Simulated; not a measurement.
Theory: DFT PBE, scalar-relativistic, plane waves, PAW. All cells share a 420 eV cutoff and Γ-centred k meshes spaced at most about 0.3 Å⁻¹ (about 0.25 or finer for metals, 2π included). No spin polarisation.

These are static total energies at zero pressure.

Question: Order these relaxed structures of TaGe₃W₂ by energy, lowest first, with the energy over the lowest of them.
A.

```xyz
12
Lattice="4.8668 -4.6167 0.0000 4.8668 4.6167 0.0000 0.0000 0.0000 4.3732" Properties=species:S:1:pos:R:3 pbc="T T T"
Ta    4.8668   -3.4878    3.2799
Ta    4.8668    3.4878    1.0933
Ge    1.6833   -0.9369    3.2799
Ge    1.6833    0.9369    1.0933
Ge    4.8668    0.8938    1.0933
Ge    4.8668   -0.8938    3.2799
Ge    8.0504    0.9369    1.0933
Ge    8.0504   -0.9369    3.2799
W     3.2506    1.1213    3.2799
W     3.2506   -1.1213    1.0933
W     6.4831    1.1213    3.2799
W     6.4831   -1.1213    1.0933
```

B.

```xyz
6
Lattice="3.6384 0.0000 0.0000 0.0000 3.6384 0.0000 0.0000 0.0000 10.0850" Properties=species:S:1:pos:R:3 pbc="T T T"
Ta    0.0000    0.0000    0.0000
Ge    0.0000    0.0000    2.5997
Ge    0.0000    0.0000    7.4852
Ge    1.8192    1.8192    0.0000
W     0.0000    0.0000    5.0425
W     1.8192    1.8192    5.0425
```

Answer: A (0 meV/atom), B (596 meV/atom). Forms: A Cmcm; B P4/mmm. Counting Ge atoms around Ta and W (those within 1.25 times the shortest such distance or 1.15 times the sum of covalent radii, 1.27 where that leaves under three; the shortest distance is added where it exceeds 1.18 times the sum of covalent radii; a slash parts the counts of unlike sites): A has Ta 7, W 7; B has Ta 6, W 2/8 from 3.5 Å. Both come from invented guesses. The lowest form computed isn't among them: it has space group P6_3/mcm (No. 193), 16.3 Å³/atom and lies 119 meV/atom below the best shown. Even the lowest of the cells shown lies +0.23 eV/atom against the elements.

These runs have no spin–orbit coupling, which can matter for Ta and W. Cells relaxed within their symmetry can be saddle points. Some types were kept out of the candidates beforehand, so the set may lack a known form.
